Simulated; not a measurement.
The calculation used an electronic-structure code, DFT PBE, scalar-relativistic, plane waves, PAW. All cells share a 420 eV cutoff and Γ-centred k meshes spaced about 0.3 Å⁻¹ or finer (0.25 for metals, 2π included). No spin polarisation in the final relaxations.

All energies are static (0 K, no zero-point motion). All come from trial cells, and lower structures may exist.

Problem. These unrelaxed guesses for B₆C are each relaxed within their symmetry. Order them by the energy at which they end, lowest first.
1.

```
B C
1.0
     4.32555   -2.84500    0.00000
     4.32555    2.84500    0.00000
    -2.45778    0.00000    4.55979
B C
12 2
Direct
  0.99300 0.99300 0.32500
  0.57000 0.57000 0.43000
  0.19900 0.19900 0.32000
  0.80100 0.80100 0.68000
  0.68000 0.19900 0.80100
  0.19900 0.68000 0.80100
  0.80100 0.32000 0.19900
  0.32000 0.80100 0.19900
  0.00700 0.32500 0.99300
  0.99300 0.67500 0.00700
  0.32500 0.00700 0.99300
  0.67500 0.99300 0.00700
  0.00700 0.00700 0.67500
  0.43000 0.43000 0.57000
```

2.

```
B C
1.0
     2.90000    1.67432    3.80000
    -2.90000    1.67432    3.80000
     0.00000   -3.34863    3.80000
B C
12 2
Direct
  0.00700 0.00700 0.32500
  0.80100 0.80100 0.32000
  0.99300 0.99300 0.67500
  0.19900 0.19900 0.68000
  0.67500 0.99300 0.99300
  0.68000 0.19900 0.19900
  0.32500 0.00700 0.00700
  0.32000 0.80100 0.80100
  0.99300 0.67500 0.99300
  0.19900 0.68000 0.19900
  0.00700 0.32500 0.00700
  0.80100 0.32000 0.80100
  0.43000 0.43000 0.43000
  0.57000 0.57000 0.57000
```

3.

```
B C
1.0
     2.75000    1.58771    4.13333
    -2.75000    1.58771    4.13333
     0.00000   -3.17543    4.13333
B C
12 2
Direct
  0.80100 0.32000 0.80100
  0.80100 0.80100 0.32000
  0.32000 0.80100 0.80100
  0.19900 0.19900 0.68000
  0.68000 0.19900 0.19900
  0.19900 0.68000 0.19900
  0.99300 0.67500 0.99300
  0.67500 0.99300 0.99300
  0.99300 0.99300 0.67500
  0.00700 0.32500 0.00700
  0.00700 0.00700 0.32500
  0.32500 0.00700 0.00700
  0.62300 0.62300 0.62300
  0.37700 0.37700 0.37700
```

Solution. 3 (ends in R-3m, 0 meV/atom), 2 (ends in R-3m, 50 meV/atom), 1 (ends in Cm, 81 meV/atom).

Cells relaxed within their symmetry can be saddle points. The part of the Crystallography Open Database at hand lists B6C in space group No. 63, which no cell shown has. Some structure types and database cells were kept out of the candidates from the start, so a known form may be missing.

Run times: 6 of the runs behind this (PBE cell relaxation; inputs of 14 atoms) took 30 s to 6 min of wall time each (median 48 s), on one thread of Arm Neoverse V1. Launch command: `dft run input.yaml --threads 1 --pin off --max-ram 2560MiB --backend cpu --events-out ev --progress --plain --runs-dir out`. The hosts were shared, and the program was a development build.
